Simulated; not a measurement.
Level of theory: DFT PBE, scalar-relativistic, plane waves, PAW. Several structures of Si2BiTe5 were relaxed, and the powder pattern of one of them was computed from 10° to 70° in 2θ (λ = 1.5406 Å; lines under 1 % are left out).

Cu Kα1 powder pattern (kinematic, no thermal factors).
| 2θ (°) | relative intensity |
| --- | --- |
| 13.51 | 11 |
| 16.90 | 17 |
| 19.15 | 15 |
| 25.65 | 100 |
| 27.21 | 30 |
| 28.05 | 43 |
| 30.50 | 70 |
| 31.25 | 13 |
| 32.21 | 3 |
| 34.19 | 1 |
| 37.74 | 9 |
| 39.48 | 12 |
| 41.91 | 86 |
| 42.66 | 15 |
| 43.68 | 29 |
| 43.79 | 2 |
| 48.20 | 18 |
| 50.19 | 3 |
| 51.34 | 5 |
| 52.71 | 22 |
| 55.30 | 13 |
| 56.14 | 5 |
| 56.23 | 3 |
| 57.98 | 7 |
| 58.03 | 5 |
| 58.48 | 8 |
| 59.88 | 9 |
| 59.97 | 6 |
| 61.65 | 1 |
| 62.70 | 3 |
| 63.48 | 5 |
| 63.91 | 4 |
| 65.20 | 5 |
| 65.67 | 11 |
| 66.22 | 8 |
| 66.93 | 15 |
| 67.06 | 2 |
| 67.39 | 9 |

Question: Which structure gives it?
A. Space group P-3m1 (No. 164), trigonal, a = 4.026 Å, c = 17.298 Å. Around Si lie 6 Te at 2.75–2.90 Å; Bi is surrounded by 6 Te at 3.10 Å; Te on a site of symmetry -3m has 6 Si at 2.90 Å; 2 more sites not described.
B. Space group P3m1 (No. 156), trigonal, a = 3.998 Å, c = 17.200 Å. Around Si on its first site lie 6 Te at 2.78–2.80 Å; around Bi lie 3 Te at 3.02 Å and 3 Te at 3.34 Å; around Te on its first site lie 3 Si at 2.80 Å; 5 more sites not described.
C. Space group P4mm (No. 99), tetragonal, a = 5.371 Å, c = 8.143 Å. Si on its first site has 1 Si at 2.41 Å and 5 Te at 2.78–2.90 Å; around Bi lie 4 Te at 3.27 Å, 4 Te at 3.60 Å and 4 Te at 3.81 Å; Te on a site of symmetry 2mm has 2 Si at 2.78 Å and 2 Bi at 3.27 Å; 3 more sites not described.
D. Space group I4/m (No. 87), tetragonal, a = 9.261 Å, c = 6.357 Å. Around Si lie 4 Te at 2.61 Å and 2 Si at 3.18 Å; Bi is surrounded by 6 Te at 3.18–3.24 Å; Te on a site of symmetry m is surrounded by 2 Si at 2.61 Å, 1 Bi at 3.24 Å and 1 Te at 3.75 Å; 1 more site not described.

Answer: D. Its strongest line, at 2θ = 25.65°, has d = λ/(2 sin θ) = 3.470 Å and is the (2 1 1) reflection of the conventional I4/m cell with a = 9.261 Å, c = 6.357 Å. The others have their strongest lines at 27.6° (A); 30.1° (B); 32.2° (C).

The cells needn't be stable.
